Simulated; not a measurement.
SiGeO4 (monoclinic HfO2 sites, P2/c): the band gap by level of theory

All numbers come from a PAW code. (Calculated; non-magnetic; the phase may be known or hypothetical.)

SiGeO4 on the sites of monoclinic HfO2 (relaxed group P2/c), relaxed with r2SCAN. Space group P2/c (No. 13), monoclinic; a = 4.198 Å, b = 5.180 Å, c = 4.619 Å, β = 91.2° in the conventional setting, 8.37 Å³ an atom. Si is surrounded by 6 O at 1.76–1.82 Å; Ge is surrounded by 6 O at 1.86–1.95 Å; O is surrounded by 1 Si at 1.76 Å and 2 Ge at 1.86–1.95 Å; O is surrounded by 2 Si at 1.78–1.82 Å and 1 Ge at 1.87 Å.

```yaml
crystal:
  lattice:
    - [4.60362, -0.04708, 0.36921]
    - [-0.04841, 4.19743, -0.00606]
    - [-0.41405, 0.00268, 5.16298]
  atoms:
    - { symbol: Si, position: [0.25000, 0.50000, 0.64892] }
    - { symbol: Ge, position: [0.75000, 0.00000, 0.83774] }
    - { symbol: Si, position: [0.75000, 0.50000, 0.35108] }
    - { symbol: Ge, position: [0.25000, 0.00000, 0.16226] }
    - { symbol: O, position: [0.41026, 0.75946, 0.87696] }
    - { symbol: O, position: [0.57075, 0.27766, 0.60863] }
    - { symbol: O, position: [0.58974, 0.24054, 0.12304] }
    - { symbol: O, position: [0.42925, 0.72234, 0.39137] }
    - { symbol: O, position: [0.07075, 0.27766, 0.39137] }
    - { symbol: O, position: [0.91026, 0.75946, 0.12304] }
    - { symbol: O, position: [0.92925, 0.72234, 0.60863] }
    - { symbol: O, position: [0.08974, 0.24054, 0.87696] }
```

Gaps on the r2SCAN cell, each the least over its mesh and the special points:
```tsv
level	k mesh	gap (eV)	kind	edges	least direct gap (eV)
PBE	6×6×6	3.51	direct	Γ	3.51
PBE+SOC	6×6×6	3.51	indirect	Γ–Z (0.19) → Γ	3.51
r2SCAN	6×6×6	4.28	indirect	Γ–Z (0.19) → Γ	4.28
HSE06	4×4×4	5.47	direct	Γ	5.47
PBE0	4×4×4	6.22	direct	Γ	6.22
```
PBE: smearing of 0.02 eV; the others have fixed occupations.
Wave cutoffs: 420 eV, 500 eV (r2SCAN).
Points off the special ones are mesh points or PBE's searched band edges, reused at the other levels.

With HSE06 the gap is 5.47 eV and direct, at Γ. Spin-orbit coupling changes the PBE gap by 0.000 eV, to 3.51 eV.

r2SCAN covers 39 % of the step from PBE to HSE06. Spin-orbit coupling moves the least or the direct gap by up to 0.01 eV, so it can be left out where a tenth of an eV counts. Direct and least gap lie within 0.04 eV at some levels, so the kind of gap isn't settled.

r2SCAN (ground state on 4×6×4): The electronic dielectric tensor ε∞ is a tensor with principal values 3.61, 3.69, 3.77. Born charges, averaged over directions: Si +4.07, Ge +4.15, O -2.08 to -2.03 e. The program notes that the ground state's band table doesn't vouch for all the bands that the response reads.

Only the levels marked +SOC include spin-orbit coupling.

The meshes of the hybrids are coarse, so their gaps aren't converged to the digits shown.

Run times: 8 timed runs behind this (inputs of 12 atoms) needed 9.6 to 73 s of wall time each (median 27 s), on one NVIDIA H100 GPU, with 2 threads of AMD EPYC 7R13 (Zen 3). Among them: r2SCAN single point, 9.6 s; PBE band structure, 10 s; r2SCAN relaxation, 16 s; PBE relaxation, 37 s; HSE06 single point, 71 s; PBE0 single point, 73 s. This isn't a like-for-like benchmark. The hosts were shared, so the times are rough. The program was a development build.
